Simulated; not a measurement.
Level of theory: DFT PBE, scalar-relativistic, plane waves, PAW. Cutoff 420 eV, Γ-centred meshes of about 0.25 Å⁻¹ or finer for metals and 0.3 Å⁻¹ for insulators (2π included), Gaussian smearing. Collinear spin where magnetic atoms keep a moment.

Relaxed structures of Ti₃Sb₂Se₃, with energies over the first row. Coordination counts Sb or Se atoms around Ti (for each partner element, those within 1.25 times its shortest distance or 1.15 times the sum of covalent radii, where it is the nearest in units of that sum or under 1.3).

```
#      form                    sites  V (Å³/atom)  coordination  ΔE (meV/atom)                             moments
1     P-6m2  Ti 3j; Sb 1b, 1e; Se 3k         20.8          Ti 6              0                          no moments
2  P6_3/mcm      Ti 6g; Sb 4d; Se 6g         20.7          Ti 9             99  ferromagnetic moments up to 0.5 μB
```

A further structure, relaxed alike (no moments):

```cif
data_structure
_symmetry_space_group_name_H-M 'P-3m1'
_symmetry_Int_Tables_number 164
_cell_length_a 3.5500
_cell_length_b 3.5500
_cell_length_c 16.7071
_cell_angle_alpha 90.000
_cell_angle_beta 90.000
_cell_angle_gamma 120.000
_cell_volume 182.34
loop_
_atom_site_label
_atom_site_type_symbol
_atom_site_symmetry_multiplicity
_atom_site_Wyckoff_symbol
_atom_site_fract_x
_atom_site_fract_y
_atom_site_fract_z
_atom_site_occupancy
Ti1 Ti 2 d 0.66667 0.33333 0.08990 1
Ti2 Ti 1 b 0.00000 0.00000 0.50000 1
Sb1 Sb 2 d 0.33333 0.66667 0.21077 1
Se1 Se 1 a 0.00000 0.00000 0.00000 1
Se2 Se 2 d 0.33333 0.66667 0.59256 1
```

**Question.** Place it among the others.

**Answer.** It is the lowest, 147 meV/atom below row 1, with space group P-3m1 (No. 164) and 22.8 Å³/atom. Counting Sb or Se atoms around Ti, this cell and row 1 both have Ti 6. Ti on a site of symmetry 3m is surrounded by 3 Se at 2.54 Å and 3 Sb at 2.88 Å; Ti on a site of symmetry -3m is surrounded by 6 Se at 2.57 Å; around Sb lie 3 Ti at 2.88 Å; Se on a site of symmetry -3m has 6 Ti at 2.54 Å; 1 more site not described.

No dispersion correction is applied, so the spacing and binding between layers, chains or molecules are poorly described (P-3m1), and this can change margins and order among such cells. These runs have no spin–orbit coupling, which can matter for Sb. Another magnetic order may lie lower. Trial moments fell under 0.15 μB along the way in P-3m1 and P-6m2; another start might hold them. The further cell has imaginary phonons (to 39i cm⁻¹ on its k mesh, which matters in a metal), so it may be a saddle point. A kick in its own cell came back all the same. Other cells relaxed within their symmetry can be saddle points. Some types were kept out of the candidates beforehand, so the set may lack a known form.

Wall-clock times, where recorded: PBE cell relaxation (5 runs, 8 to 16 atoms), 2.3 to 23 min each on one thread; PBE phonon run, 19 min on 3 threads. They ran on Intel Xeon at 2.7 GHz. Launch command of the longest: `dft run input.yaml --threads 1 --pin off --max-ram 2560MiB --backend cpu --events-out ev --progress --plain --runs-dir out`. Each time covers all that its run computed. The hosts were shared with other jobs. The program was a development build.
